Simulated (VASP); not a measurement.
Ti2AlC:

```
Ti Al C
1.0
     3.04000    0.00000    0.00000
    -1.52000    2.63272    0.00000
     0.00000    0.00000   13.59000
Ti Al C
4 2 2
Cartesian
  0.0000 1.7551 1.1416
  1.5200 0.8776 12.4484
  1.5200 0.8776 7.9366
  0.0000 1.7551 5.6534
  0.0000 1.7551 10.1925
  1.5200 0.8776 3.3975
  0.0000 0.0000 0.0000
  0.0000 0.0000 6.7950
```

The cell was built by a generator and needn't be a form met in nature.

| Property | Result |
| --- | --- |
| Program | VASP 6.6.1 |
| Task | relaxation of cell and atoms |
| Functional | r2SCAN |
| Potentials or basis | VASP PAW PBE potentials, release 64 (Ti_sv, Al, C) |
| Cutoff | 600 eV |
| k mesh | 16 × 16 × 4 |
| Occupations | methfessel-paxton, width 0.2 eV |
| Spin | no spin polarisation |

At the start: pressure 3.4 GPa; volume 13.60 Å³/atom.

Question: How do energy, volume and symmetry change on relaxing?

Answer: Over 5 steps the energy falls by 2.9 meV/atom and the volume is 13.88 Å³/atom (+2.1 %); space group P6_3/mmc (No. 194, to 0.05 Å).

The path:
```tsv
step	energy change (eV)	largest force (eV/Å)	pressure (GPa)	volume (Å³)
1	0.0000	0.1538	3.43	108.77
2	0.0172	0.4338	-4.03	113.41
3	-0.0217	0.1080	0.10	110.72
4	-0.0229	0.0225	-0.02	110.94
5	-0.0230	0.0005	-0.04	111.00
```

Final structure:
```
Ti Al C
1.0
     3.05873    0.00000    0.00000
    -1.52937    2.64894    0.00000
     0.00000    0.00000   13.69974
Ti Al C
4 2 2
Direct
  0.33333 0.66667 0.08383
  0.66667 0.33333 0.91617
  0.66667 0.33333 0.58383
  0.33333 0.66667 0.41617
  0.33333 0.66667 0.75000
  0.66667 0.33333 0.25000
  0.00000 0.00000 0.00000
  0.00000 0.00000 0.50000
```

Caveat: the PAW data sets were made with another functional, which shifts forces and pressure a little.

Run time: the r2SCAN cell relaxation behind this (8 atoms in its input) took 7.5 min of wall time on 8 MPI ranks of Intel Xeon 6975P-C (Granite Rapids). Command: `mpirun -np 8 vasp_std > vasp.out`. The host was shared, so the time is rough.
